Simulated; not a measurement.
Computed with an electronic-structure code (plane waves, PAW, 420 eV cutoff): PBE, scalar-relativistic, no spin polarisation, 10×10×10 k-mesh, Gaussian smearing of 0.05 eV. The datasets are the program's generated set soft_2.

The calculation on KXS2, where X is one element, gave:

| Property | Result |
| --- | --- |
| Space group | R-3m (No. 166) |
| Conventional cell | a = 3.974 Å, b = 3.974 Å, c = 22.049 Å, α = 90.00°, β = 90.00°, γ = 120.00° |
| Volume | 25.13 Å³/atom |
| Band gap | 2.35 eV |
| Smallest direct gap | 3.18 eV |
| Bader charges | K 0.79; X 1.93; S -1.36 e |
| f electrons (orthogonalised atomic orbitals) | X 13.99 |
| Formation energy from the elements (0 K, uncorrected) | -1.86 eV/atom |
| Bulk modulus (Birch–Murnaghan) | 45 GPa |
| Pressure derivative B0′ | 4.5 |

Sites: K on 3b, X on 3a, S on 6c.

Q: Which element is X?
A. Ta
B. Hf
C. Lu
D. Yb

A: C. X is Lu, so the compound is KLuS2.

The start was a prototype's sites filled with these elements; the Crystallography Open Database holds the compound in this structure.

Semilocal functionals underestimate band gaps, commonly by a third or more. These numbers lack spin–orbit coupling.

Wall time of the runs with 4 atoms in the input, where recorded: PBE fixed-volume relaxation (7 runs), 46 to 56 s each; PBE single point, 65 s. They ran on 2 threads of Arm Neoverse V1. This isn't a like-for-like benchmark. The hosts were shared with other jobs. The program was a development build.
